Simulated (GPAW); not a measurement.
Set up this calculation in GPAW 26.7.0, as a Python script.

- Task: single point from a typed occupation
- Functional: PBE
- Potentials or basis: GPAW PAW data sets (gpaw-data 1.2.1)
- Cutoff: 600 eV
- Basis: pw
- k mesh: 6 × 6 × 6
- Occupations: gaussian, width 0.05 eV
- Spin: collinear spin, random start
- Starting moments: [0.89, 0.0] μB
- Fixed moment: 0.89 μB
- Hubbard terms: Nd f U = 5 eV
- Maxiter: 120
- start of the occupation matrix: atoms
- Convergence: density=0.0001 energy=1e-05

The structure of NdN lies in NdN.xyz:

```xyz
2
Lattice="3.3862792205 0.0000000000 0.0000000000 -1.6931396103 2.9326038293 0.0000000000 0.0000000000 0.0000000000 3.3048407500" Properties=species:S:1:pos:R:3 pbc="T T T"
Nd     0.0000000000      0.0000000000      0.0000000000
N      1.6931396104      0.9775346097      1.6524203750
```

The cell comes from a database or a generator and needn't be the stable form of this composition.

These files were run (other wordings do the same):

run.py

```python
import numpy as np
from ase.io import read
from gpaw import PW
from gpaw.dft import DFT
from gpaw.hubbard import aoom

atoms = read('NdN.xyz')
atoms.set_initial_magnetic_moments([0.89, 0.0])

dft = DFT(atoms,
          mode=PW(600),
          xc='PBE',
          kpts={'size': (6, 6, 6), 'gamma': True},
          occupations={'name': 'methfessel-paxton', 'order': 0, 'width': 0.05, 'fixmagmom': True},
          setups={'Nd': ':f,5.0'},
          nbands=25,
          convergence={'density': 0.0001, 'energy': 1e-05},
          maxiter=120,
          txt='gpaw.txt')
print(f'Energy: {dft.calculate_energy():.6f} eV')
print('Forces (eV/A):')
print(dft.calculate_forces().round(4))
print('Stress (eV/A^3):', dft.calculate_stress().round(6))
print('Moments:', dft.magmoms()[1][:, 2].round(3))
dft.write_converged()
dft.write_gpw_file('gs.gpw')
for a, l in {0: 3}.items():
    setup = dft.setups[a]
    for s, D_ii in enumerate(dft.density.D_asii[a]):
        n_mm = aoom(D_ii, l, setup.l_j, setup.n_j, setup.N0_q)[0]
        print(f'atom {a} spin {s} trace {n_mm.trace():.4f} eigenvalues', *np.linalg.eigvalsh(n_mm).round(3))
        np.savetxt(f'occupation-{a}-{s}.dat', n_mm, fmt='%8.4f')
```

Potentials or basis: GPAW PAW data sets (gpaw-data 1.2.1), pw.

Launch:

```sh
$ OMP_NUM_THREADS=1 python run.py
```

It gave:

```yaml
Pressure: -5.3 GPa
Net_moment: 0.89 μB per cell
Site_moments: Nd +0.98; N -0.03 μB
```

Caveat: the cutoff is short for stress and forces, so pressures can be off by a GPa or more; one-centre terms of the f shell are cut off; the gap line of the log is wrong at fixed moment; the magnetic or orbital state may not be the lowest; spin-orbit coupling is left out, which moves the levels of the heavy elements; the total moment is fixed, so each spin has its own Fermi level.

It took 56 s on 1 thread of Intel(R) Xeon(R) Processor @ 2.70GHz (shared host), peak memory 0.19 GiB.
